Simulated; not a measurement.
The calculation used an electronic-structure code, DFT PBE, scalar-relativistic, plane waves, PAW. All cells share a 420 eV cutoff and Γ-centred k meshes spaced at most about 0.3 Å⁻¹ (about 0.25 or finer for metals, 2π included). No spin polarisation.

All energies are static (0 K, no zero-point motion).

Problem. Order these relaxed structures of YAlC4N4 by energy, lowest first, with the energy over the lowest of them.
1.

```xyz
10
Lattice="6.2414 0.0000 0.0000 0.0000 6.2414 0.0000 0.0000 0.0000 6.2414" Properties=species:S:1:pos:R:3 pbc="T T T"
Y     3.1207    3.1207    3.1207
Al    0.0000    0.0000    0.0000
C     1.1326    1.1326    1.1326
C     1.1326    5.1087    5.1087
C     5.1087    1.1326    5.1087
C     5.1087    5.1087    1.1326
N     1.8165    1.8165    1.8165
N     1.8165    4.4248    4.4248
N     4.4248    1.8165    4.4248
N     4.4248    4.4248    1.8165
```

2.

```xyz
10
Lattice="3.7887 -3.8944 0.0000 3.7887 3.8944 0.0000 0.0000 0.0000 7.6253" Properties=species:S:1:pos:R:3 pbc="T T T"
Y     3.7887    0.0000    3.8126
Al    0.0000    0.0000    0.0000
C     3.7887    2.4970    6.2220
C     3.7887   -2.4970    1.4033
C     3.7887    2.4970    1.4033
C     3.7887   -2.4970    6.2220
N     3.7887    1.6652    5.3802
N     3.7887   -1.6652    2.2450
N     3.7887    1.6652    2.2450
N     3.7887   -1.6652    5.3802
```

3.

```xyz
10
Lattice="3.4691 -3.4278 0.0000 3.4691 3.4278 0.0000 -2.8622 0.0000 7.4103" Properties=species:S:1:pos:R:3 pbc="T T T"
Y     2.7607    0.0000    4.2212
Al    3.8248    0.0000    7.3391
C     3.0050   -2.0609    1.3798
C     0.9501    2.1297    5.9651
C     0.9501   -2.1297    5.9651
C     3.0050    2.0609    1.3798
N     2.8976   -1.4222    2.3524
N     1.0606    1.5854    4.9009
N     1.0606   -1.5854    4.9009
N     2.8976    1.4222    2.3524
```

Solution. 3 (0 meV/atom), 1 (79 meV/atom), 2 (122 meV/atom). Forms: cell 3 Cm; cell 1 P-43m; cell 2 Cmmm. Origin: cell 1 and cell 2, invented; cell 3, invented, then shaken at random and relaxed again. Shaken at random and relaxed again, cell 2 falls into cell 3, 122 meV/atom lower, so it is a saddle point or a shallow minimum.

No dispersion correction is applied, so the spacing and binding between layers, chains or molecules are poorly described (Cmmm), and this can change margins and order among such cells. Cells without such a test can be saddle points. Some types were kept out of the candidates beforehand, so the set may lack a known form.
